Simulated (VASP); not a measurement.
# Li2S in VASP: one cell, several levels of theory

An exercise on one series of results from a longer session: the logs are not shown, and one member is left open.

Program: VASP 6.6.1. PAW datasets, plane waves. Calculated at 0 K for a non-magnetic cell.

### The cell

The cell comes from an earlier relaxation with r2SCAN in another program.

The symmetry is Fm-3m (No. 225, cubic); conventional cell a = 5.691 Å, 15.36 Å³ an atom. S has 8 Li at 2.46 Å; Li has 4 S at 2.46 Å.

Coordinates:

```cif
data_structure
_symmetry_space_group_name_H-M 'P 1'
_symmetry_Int_Tables_number 1
_cell_length_a 4.0239
_cell_length_b 4.0239
_cell_length_c 4.0239
_cell_angle_alpha 60.000
_cell_angle_beta 60.000
_cell_angle_gamma 60.000
_cell_volume 46.07
loop_
_atom_site_label
_atom_site_type_symbol
_atom_site_fract_x
_atom_site_fract_y
_atom_site_fract_z
_atom_site_occupancy
S1 S 0.00000 0.00000 0.00000 1
Li1 Li 0.25000 0.25000 0.25000 1
Li2 Li 0.75000 0.75000 0.75000 1
```

Set-up of the first run:

INCAR reads:

```
ENCUT = 520.000000
SIGMA = 0.020000
EDIFF = 1.00e-07
GGA = PE
PREC = Accurate
IBRION = -1
ISIF = 2
ISMEAR = -1
NBANDS = 13
NELM = 120
NSW = 0
LASPH = .TRUE.
LCHARG = .FALSE.
LWAVE = .FALSE.
LREAL = .FALSE.
```

KPOINTS reads:

```
KPOINTS created by Atomic Simulation Environment
0
Gamma
8 8 8
0 0 0
```

KPOINTS_OPT reads:

```
special points
6
Reciprocal
0.0000000000 0.0000000000 0.0000000000 1
0.5000000000 0.0000000000 0.5000000000 1
0.5000000000 0.2500000000 0.7500000000 1
0.3750000000 0.3750000000 0.7500000000 1
0.5000000000 0.5000000000 0.5000000000 1
0.6250000000 0.2500000000 0.6250000000 1
```

POSCAR reads:

```
S  Li
 1.0000000000000000
    -0.0000000000000000    2.8452942294682249    2.8452942294682249
     2.8452942294682249    0.0000000000000000    2.8452942294682249
     2.8452942294682249    2.8452942294682249   -0.0000000000000000
 S   Li
   1   2
Cartesian
 -0.0000000000000000  0.0000000000000000  0.0000000000000000
  1.4226471147341122  1.4226471147341122  1.4226471147341122
  4.2679413442023364  4.2679413442023364  4.2679413442023364
```

Potentials: the recommended PBE PAW datasets, 12 valence electrons in the neutral cell.

Started as:

```console
$ mpirun -np 1 vasp_std
```

Among the steps run: PBE; Single point with r2SCAN; LDA at this geometry; PBEsol at this geometry; Dielectric tensor and Born charges, PBE.

One table of the session follows, with a row left open; its other results are not shown here.

```
 level  gap (eV)  pressure (GPa)
   PBE      3.39            0.24
r2SCAN      3.86           -0.10
   LDA      3.17           -2.73
PBEsol         ?               ?
```

Estimate the missing values for PBEsol.

The run gave: gap (eV): 3.22; pressure (GPa): -0.78. In the column «gap (eV)» it lies between LDA (3.17) and PBE (3.39).

The gap runs from 3.17 eV (LDA) to 3.86 eV (r2SCAN). At this one volume the pressure spans -2.7 GPa (LDA) to 0.2 GPa (PBE): PBE wants the largest cell and LDA the smallest. A mean ε∞ of 3.9 means a refractive index near 1.97 below the gap.

Timing: 5 timed runs behind this (inputs of 3 atoms) took 22 s to 11 min of wall time each (median 27 s), on one MPI rank of Intel Xeon Platinum 8488C. For example: LDA single point, 22 s; PBEsol single point, 25 s; PBE single point, 27 s; r2SCAN single point, 88 s. The times give a sense of scale, and aren't a controlled comparison. The hosts were shared, so the times are rough.
